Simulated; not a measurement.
Level of theory: DFT PBE, scalar-relativistic, plane waves, PAW. All cells share a 420 eV cutoff and Γ-centred k meshes spaced about 0.3 Å⁻¹ or finer (0.25 for metals, 2π included). No spin polarisation in the final relaxations.

Each of these unrelaxed guesses is relaxed in cell and atoms within its symmetry. A guess keeps its type if space group and coordination stay and the shape of the cell changes little (axis ratios within about 15 %, angles within 6°); the volume may change.

1. MgTe2

```cif
data_structure
_symmetry_space_group_name_H-M 'P2_1/m'
_symmetry_Int_Tables_number 11
_cell_length_a 4.7310
_cell_length_b 4.3020
_cell_length_c 9.0667
_cell_angle_alpha 90.000
_cell_angle_beta 103.029
_cell_angle_gamma 90.000
_cell_volume 179.78
loop_
_atom_site_label
_atom_site_type_symbol
_atom_site_symmetry_multiplicity
_atom_site_Wyckoff_symbol
_atom_site_fract_x
_atom_site_fract_y
_atom_site_fract_z
_atom_site_occupancy
Mg1 Mg 2 e 0.40929 0.25000 0.28778 1
Te1 Te 2 e 0.80039 0.25000 0.01947 1
Te2 Te 2 e 0.04999 0.25000 0.61697 1
```

2. NaB4

```cif
data_structure
_symmetry_space_group_name_H-M 'P1'
_symmetry_Int_Tables_number 1
_cell_length_a 5.2508
_cell_length_b 5.2508
_cell_length_c 5.3316
_cell_angle_alpha 106.279
_cell_angle_beta 106.279
_cell_angle_gamma 115.514
_cell_volume 112.87
loop_
_atom_site_label
_atom_site_type_symbol
_atom_site_symmetry_multiplicity
_atom_site_Wyckoff_symbol
_atom_site_fract_x
_atom_site_fract_y
_atom_site_fract_z
_atom_site_occupancy
Na1 Na 1 a 0.24825 0.74733 0.50418 1
Na2 Na 1 a 0.00022 0.99267 0.99597 1
B1 B 1 a 0.75248 0.98662 0.17874 1
B2 B 1 a 0.80802 0.58263 0.82637 1
B3 B 1 a 0.29911 0.02542 0.31900 1
B4 B 1 a 0.72272 0.98433 0.68363 1
B5 B 1 a 0.29089 0.05405 0.81499 1
B6 B 1 a 0.23120 0.46539 0.17429 1
B7 B 1 a 0.82909 0.55851 0.32561 1
B8 B 1 a 0.23662 0.51099 0.67220 1
```

3. NaClO4

```cif
data_structure
_symmetry_space_group_name_H-M 'F-43m'
_symmetry_Int_Tables_number 216
_cell_length_a 7.6957
_cell_length_b 7.6957
_cell_length_c 7.6957
_cell_angle_alpha 90.000
_cell_angle_beta 90.000
_cell_angle_gamma 90.000
_cell_volume 455.76
loop_
_atom_site_label
_atom_site_type_symbol
_atom_site_symmetry_multiplicity
_atom_site_Wyckoff_symbol
_atom_site_fract_x
_atom_site_fract_y
_atom_site_fract_z
_atom_site_occupancy
Na1 Na 4 d 0.25000 0.25000 0.75000 1
Cl1 Cl 4 a 0.00000 0.00000 0.00000 1
O1 O 16 e 0.10829 0.39171 0.60829 1
```

4. NaHF2

```cif
data_structure
_symmetry_space_group_name_H-M 'Pmmn:1'
_symmetry_Int_Tables_number 59
_cell_length_a 4.1791
_cell_length_b 5.9512
_cell_length_c 5.5104
_cell_angle_alpha 90.000
_cell_angle_beta 90.000
_cell_angle_gamma 90.000
_cell_volume 137.04
loop_
_atom_site_label
_atom_site_type_symbol
_atom_site_symmetry_multiplicity
_atom_site_Wyckoff_symbol
_atom_site_fract_x
_atom_site_fract_y
_atom_site_fract_z
_atom_site_occupancy
Na1 Na 2 a 0.00000 0.00000 0.09800 1
H1 H 2 b 0.00000 0.50000 0.30200 1
F1 F 4 e 0.00000 0.25000 0.59800 1
```

5. CdTe

```cif
data_structure
_symmetry_space_group_name_H-M 'P6_3mc'
_symmetry_Int_Tables_number 186
_cell_length_a 4.4650
_cell_length_b 4.4650
_cell_length_c 7.2869
_cell_angle_alpha 90.000
_cell_angle_beta 90.000
_cell_angle_gamma 120.000
_cell_volume 125.81
loop_
_atom_site_label
_atom_site_type_symbol
_atom_site_symmetry_multiplicity
_atom_site_Wyckoff_symbol
_atom_site_fract_x
_atom_site_fract_y
_atom_site_fract_z
_atom_site_occupancy
Cd1 Cd 2 b 0.66667 0.33333 0.00000 1
Te1 Te 2 b 0.66667 0.33333 0.37500 1
```

Problem. Which keep their type?

Solution. Guesses 3 and 5 keep their type.

| guess | kept | start group | end group | V start (Å³/atom) | V end | b/a and c/a, end over start | nearest neighbours start | nearest neighbours end |
| --- | --- | --- | --- | --- | --- | --- | --- | --- |
| 1 | no | P2_1/m | P2_1/m | 30.0 | 31.8 | 1.10, 1.43 | Mg 10, Te 4/6 | Mg 5, Te 4/5 |
| 2 | no | P1 | Cc | 11.3 | 10.4 | - | B 1/2, Na 5 | B 4/5, Na 9 |
| 3 | yes | F-43m | F-43m | 19.0 | 26.7 | 1.00, 1.00 | Cl 4, Na 4, O 1 | Cl 4, Na 4, O 1 |
| 4 | no | Pmmn | Immm | 17.1 | 12.3 | - | F 3, H 2, Na 12 | F 1, H 2, Na 4 |
| 5 | yes | P6_3mc | P6_3mc | 31.5 | 36.3 | 1.00, 1.00 | Cd 4, Te 4 | Cd 4, Te 4 |

Neighbours count within 15 % of an atom's shortest distance; end groups are read at 0.02 Å (0.05 Å in metals).

No dispersion correction is applied, so the spacing and binding between layers, chains or molecules are poorly described (MgTe2 P2_1/m). Spin–orbit coupling, which can matter for Te, is left out. With atoms moved at random, NaHF2 Immm (by 47 meV/atom) fell into a lower structure; NaB4 Cc and CdTe P6_3mc came back. Without a clear test, and held by symmetry: MgTe2 P2_1/m and NaClO4 F-43m.

In counts of neighbours, a slash parts the counts of unlike sites.

Time and hardware: 10 of the runs behind this (inputs of 4 to 10 atoms; 2 unconverged or failed) lasted 19 s to 18 min of wall time each (median 44 s), on one thread of Arm Neoverse V1 or Arm Neoverse V2. Launch command: `dft run input.yaml --threads 1 --pin off --max-ram 2560MiB --backend cpu --events-out ev --progress --plain --runs-dir out`. The hosts were shared, so the times are rough. The program was a development build.
